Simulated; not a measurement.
Set up this calculation, as the native input.

```
Task                : relaxation of cell and atoms
Functional          : RPBE
Dispersion          : D3(BJ)
Potentials or basis : built-in PAW
Cutoff              : 420 eV (not typed: the program's choice for these potentials)
k mesh              : 8 × 8 × 9
Occupations         : fermi-dirac, width 0.05 eV
Spin                : no spin polarisation
```

Crystal: TiAs.

```
Ti As
1.0
     3.58633    0.00000    0.00000
     0.00000    3.58633    0.00000
     0.00000    0.00000    2.80932
Ti As
1 1
Direct
  0.00000 0.00000 0.00000
  0.50000 0.50000 0.00000
```

The cell was built by a generator and needn't be a form met in nature.

The input as run:

input.yaml

```yaml
crystal:
  lattice:
    - [3.58633, 0.0, 0.0]
    - [0.0, 3.58633, 0.0]
    - [0.0, 0.0, 2.80932]
  atoms:
    - { symbol: Ti, position: [0.0, 0.0, 0.0] }
    - { symbol: As, position: [0.5, 0.5, 0.0] }
hamiltonian:
  xc: rpbe
  pseudopotentials: { kind: paw }
  dispersion: d3bj
kpoints:
  mp_grid: { grid: [8, 8, 9] }
scf:
  occupations: { method: fermi_dirac, width: 0.05 }
output:
  forces: true
  stress: true
  eigenvalues: true
  write_density: true
  write_potential: true
  elf: true
  volumetric_format: npy
relax:
  f_tol: 0.01
  max_steps: 40
  cell: { stress_tol: 0.05 }
```

Potentials or basis: built-in PAW.

Command:

```bash
$ dft run input.yaml --threads 2 --pin off --max-ram 5632MiB --backend cpu --events-out ev --progress --plain --runs-dir out
```

It gave:

* Relaxed volume: 14.60 Å³/atom
* Relaxed cell: a = 3.390 Å, b = 3.390 Å, c = 2.541 Å, α = 90.00°, β = 90.00°, γ = 90.00°
* Space group after relaxing (to 0.05 Å): P4/mmm (No. 123)
* Energy gained by relaxing: 268.7 meV/atom
* Ionic steps: 6
* Pressure after relaxing: 0.0 GPa
* Band gap on the k mesh: none (metal or under the smearing width)

Caveat: the volume moved by over 15 %; the plane-wave basis is chosen anew once the cell has moved, so the energies of steps on either side of that aren't comparable; pairwise dispersion overbinds metals, which lowers pressure and volume; the PAW data sets come from PBE, with cores solved anew for the run's functional, which leaves a small shift of forces and pressure.

It took 10 s on 2 threads of Arm Neoverse V1, on a shared host, peak memory 0.36 GiB.
